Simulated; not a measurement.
**Squeezing AgPt**

```
Ag Pt
1.0
     1.39463    0.80519    4.76720
    -1.39463    0.80519    4.76720
     0.00000   -1.61039    4.76720
Ag Pt
1 1
Direct
  0.00000 0.00000 0.00000
  0.50000 0.50000 0.50000
```

The base volume is that of a database entry, with shape and atoms relaxed on PAW files at held volume, so it needn't be at zero pressure; the structure needn't be the stable phase, at rest or compressed.

Its volume is scaled, and at each volume shape and atoms are relaxed on PAW files; all methods then take that cell.

Level of theory: DFT with PBEsol, scalar-relativistic, in the program; a Γ-centred 15×15×15 k mesh, Fermi–Dirac smearing of 0.05 eV, no spin polarisation. LAPW: all electrons, basis error target 1 meV/atom; PAW: frozen-core files, cutoff 420 eV.

Energies are extrapolated to zero smearing and count from the unscaled cell; pressure is positive in compression; gaps take the mesh and a band path. No temperature or zero-point motion is included.

Spin–orbit coupling is left out, which matters for the heavy atoms. The PAW files were made under PBE. The structure type is held throughout; the real material can change phase at far lower pressure.

| V/V0 | V (Å³/atom) | P LAPW (GPa) | ΔE LAPW (eV/atom) | P PAW − LAPW (GPa) | ΔE PAW − LAPW (meV/atom) | space group | shortest distance (Å) |
| --- | --- | --- | --- | --- | --- | --- | --- |
| 1.00 | 16.06 | -5.14 | 0.000 | 0.03 | 0.0 | R-3m | 2.789 |
| 0.80 | 12.85 | 65.6 | 0.453 | 0.06 | 0.7 | R-3m | 2.609 |
| 0.75 | 12.04 | 103.7 | 0.871 | 0.09 | 1.1 | R-3m | 2.557 |
| 0.50 | 8.03 | 747.2 | 9.119 | 0.96 | 9.3 | R-3m | ? |

What belongs in the row "0.50", column "shortest distance (Å)"?

2.243.

From the table, what is the rise of the enthalpy H = E + pV up to the last row, and how stiff is the crystal between the last two rows?

ΔH = 9.119 eV + (747.2 GPa × 8.03 Å³ + 5.14 GPa × 16.06 Å³) × 0.006242 eV/(GPa·Å³) = 47.09 eV/atom, of which pV makes 81 %. The mean bulk modulus there is −ΔP/Δln V = 1590 GPa.

How do the Löwdin populations by LAPW change from the unscaled cell to the last row?

Ag 4s 1.99 → 1.94, Ag 4d 9.83 → 9.79, Pt 5s 1.99 → 1.94, Pt 6s 1.04 → 0.98, Pt 5d 9.04 → 9.20 electrons an atom. These are projections on the shells that the free atoms fill; 0.25 e a cell lies outside them at the start and 0.29 e at the end.

Time and hardware: 8 timed runs behind this (inputs of 2 atoms) took 7 s to 1.7 min of wall time each (median 43 s), on one thread of Intel Xeon Platinum 8581C (Emerald Rapids). Launch command: `dft run input.yaml --threads 1 --pin off --max-ram 2048MiB --backend cpu --events-out ev --progress --plain --runs-dir out`. The hosts were shared, so the times are rough. The program was a development build.
